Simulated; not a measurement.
Computed with DFT PBE, scalar-relativistic, plane waves, PAW. Settings: cutoff 420 eV, Γ-centred meshes spaced at most about 0.3 Å⁻¹, and about 0.25 Å⁻¹ or finer for metals (2π included), Gaussian smearing. No spin polarisation.

Temperature and zero-point effects are left out.

Two relaxed structures of Ta3Ti:

A.

```xyz
8
Lattice="5.7904 0.0000 0.0000 -2.8952 5.0146 0.0000 0.0000 0.0000 5.0420" Properties=species:S:1:pos:R:3 pbc="T T T"
Ti    0.0000    3.3431    1.2605
Ti    2.8952    1.6715    3.7815
Ta    2.8952    3.3467    1.2605
Ta   -1.4507    4.1807    3.7815
Ta    1.4445    0.8340    1.2605
Ta    0.0000    1.6679    3.7815
Ta    4.3459    0.8340    1.2605
Ta    1.4507    4.1807    3.7815
```

B.

```xyz
8
Lattice="5.2619 0.0000 0.0000 0.0000 5.2619 0.0000 0.0000 0.0000 5.2619" Properties=species:S:1:pos:R:3 pbc="T T T"
Ti    0.0000    0.0000    0.0000
Ti    2.6310    2.6310    2.6310
Ta    0.0000    2.6310    1.3155
Ta    0.0000    2.6310    3.9465
Ta    1.3155    0.0000    2.6310
Ta    3.9465    0.0000    2.6310
Ta    2.6310    3.9465    0.0000
Ta    2.6310    1.3155    0.0000
```

Question: Which would you expect to be lower, and how large is the difference?

Answer: B is lower, by 196 meV/atom. A has the Ni3Sn (D0_19) type, space group P6_3/mmc (No. 194), 18.3 Å³/atom and no gap on its mesh; B has the A15 type, space group Pm-3n (No. 223), 18.2 Å³/atom and no gap. Counting all near atoms (those within 1.25 times the shortest distance at each site; a plus sign parts nearer from farther groups), A has Ta 12, Ti 12 and B has Ta 2+12, Ti 12. Even the lower one lies +0.03 eV/atom against the reference forms of the elements (uncorrected), so neither is stable at this level. In A, Ti is surrounded by 12 Ta at 2.90–3.03 Å; around Ta lie 8 Ta at 2.89–3.02 Å and 4 Ti at 2.90–3.03 Å. In B, around Ti lie 12 Ta at 2.94 Å; Ta has 2 Ta at 2.63 Å, 4 Ti at 2.94 Å and 8 Ta at 3.22 Å. Both come from invented guesses.

These runs have no spin–orbit coupling, which can matter for Ta. Cells relaxed within their symmetry can be saddle points.
